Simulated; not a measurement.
Charge transition levels of Fe started on a B site in zincblende BN

Supercell of 64 atoms (a = 7.212 Å, b = 7.212 Å, c = 7.212 Å, α = 90.00°, β = 90.00°, γ = 90.00°), the single k point (¼, ¼, ¼) without its symmetry partners, the program with PAW and plane waves, without spin–orbit coupling. Each charge state was relaxed with PBEsol; where several starts ran, each row takes the lowest. The valence top and gap of the host come from its small cell on a dense mesh, with the band extrema sought between the mesh points, lined up by the mean potential. Energies hold the monopole and alignment terms (assumed dielectric constant 7.1) and put the Fermi level at the host's valence top.

PBEsol (host gap 4.30 eV):

```csv
charge,energy less that of q = +1 (eV),moment (μB),nearest atoms to the placed atom or the middle of the vacant sites (Å)
+1,0.000,0.0,"N 1.73, N 1.73, N 1.73, N 1.74"
0,1.882,1.0,"N 1.76, N 1.76, N 1.76, N 1.77"
−1,5.146,2.0,"N 1.78, N 1.79, N 1.79, N 1.80"
```

(1) Where do the PBEsol transition levels lie? A level (q/q′) is [E(q′) − E(q)]/(q − q′).

The alignment term reaches 0.34 eV here, and the levels are uncertain by a good part of that.

Results:

(1) Among the charges computed, from the valence top: (+1/0) at 1.88 eV; (0/−1) at 3.26 eV.

Iron on the boron site is amphoteric within the charges computed, with a donor level near mid-gap and an acceptor level in the upper part of the gap; the neutral state is favoured between them. Neutral iron replacing boron is formally Fe(III), d⁵, and the moments of 0.0, 1.0 and 2.0 μB fit a filled e shell with zero, one and two parallel electrons in t₂. This low-spin filling, unusual for tetrahedral iron, probably reflects the short bonds imposed by the small boron site, which raise the ligand-field splitting above the exchange energy. The t₂ orbitals are σ-antibonding towards nitrogen, which explains why the Fe–N distances grow with each added electron.

The host gap is well below the measured one, as expected of a semilocal functional, so the acceptor level's depth below the conduction band is less secure than the order of the levels. Because such functionals also tend to favour low spin, the spin assignment would need a test against high-spin solutions with a hybrid functional.

Wall time of the runs, where recorded: PBEsol single point (3 runs), 0.5 to 3.6 s each on 7 to 8 threads, plus one NVIDIA GB300 GPU for 2 of the runs; PBEsol relaxation (3 runs, 64 atoms), 6.4 to 59 s each on 7 to 8 threads, plus one NVIDIA GB200 GPU for one of the runs. They ran on 7 to 8 threads of Arm Neoverse V2 (where recorded), plus one NVIDIA GB200 or GB300 GPU for 3 of the runs. Launch command of the longest: `dft run in.yaml --threads 7 --pin off --max-ram 13300MiB --runs-dir r --events-out ev --progress --plain`. This isn't a like-for-like benchmark. Some machines were shared, and the program was a development build.
